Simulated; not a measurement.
Method: DFT PBE+D3(BJ), scalar-relativistic, plane waves, PAW. Settings: cutoff 420 eV, Γ-centred meshes spaced at most about 0.3 Å⁻¹, and about 0.25 Å⁻¹ or finer for metals (2π included), Gaussian smearing. No spin polarisation in the final relaxations.

Each of these unrelaxed guesses is relaxed in cell and atoms within its symmetry. A guess keeps its type if space group and coordination stay and the shape of the cell changes little (axis ratios within about 15 %, angles within 6°); the volume may change.

1. Mg2As3

```
CELL_PARAMETERS angstrom
4.89596 0.00000 0.00000
-2.44798 4.24002 0.00000
0.00000 0.00000 11.36380
ATOMIC_POSITIONS crystal
Mg 0.00000 0.00000 0.44502
Mg 0.66667 0.33333 0.87146
As 0.00000 0.00000 0.00000
As 0.33333 0.66667 0.29857
As 0.66667 0.33333 0.59147
```

2. InHg2F4

```
CELL_PARAMETERS angstrom
2.88748 0.00000 0.00000
0.00000 2.88748 0.00000
0.00000 0.00000 12.36029
ATOMIC_POSITIONS crystal
In 0.50000 0.50000 0.00000
Hg 0.00000 0.00000 0.75647
Hg 0.00000 0.00000 0.24353
F 0.00000 0.00000 0.91101
F 0.00000 0.00000 0.60194
F 0.00000 0.00000 0.39806
F 0.00000 0.00000 0.08899
```

Question: Which guesses survive the relaxation?

Answer: Guess 2 keeps its type.

```json
{"guess": "1", "kept": "no", "start group": "P3m1", "end group": "P-3m1", "V start (Å³/atom)": "47.2", "V end": "20.7", "b/a and c/a, end over start": "-", "nearest neighbours start": "As 3/4, Mg 4/6", "nearest neighbours end": "As 8/12, Mg 5"}
{"guess": "2", "kept": "yes", "start group": "P4/mmm", "end group": "P4/mmm", "V start (Å³/atom)": "14.7", "V end": "22.6", "b/a and c/a, end over start": "1.00, 0.95", "nearest neighbours start": "F 1, Hg 2, In 8", "nearest neighbours end": "F 1, Hg 2, In 8"}
```

Neighbours count within 15 % of an atom's shortest distance; end groups are read at 0.02 Å (0.05 Å in metals).

These runs have no spin–orbit coupling, which can matter for Hg. In Mg2As3 P-3m1, InHg2F4 P4/mmm an odd number of electrons in the primitive cell allows no gap without spin; a larger cell or a magnetic state could open one. A magnetic state wasn't ruled out in cells without spin, among them Mg2As3 P-3m1. Cells relaxed within their symmetry can be saddle points.

In counts of neighbours, a slash parts the counts of unlike sites.

Time and hardware: of two of the runs behind this (PBE+D3(BJ) cell relaxation; inputs of 5 to 7 atoms), the shorter needed 5.6 min of wall time and the longer 8.1 min, on one thread of Intel Xeon at 2.5 GHz (Skylake/Cascade Lake). Launch command: `dft run input.yaml --threads 1 --pin off --max-ram 2560MiB --backend cpu --events-out ev --progress --plain --runs-dir out`. The hosts were shared, so the times are rough. The program was a development build.
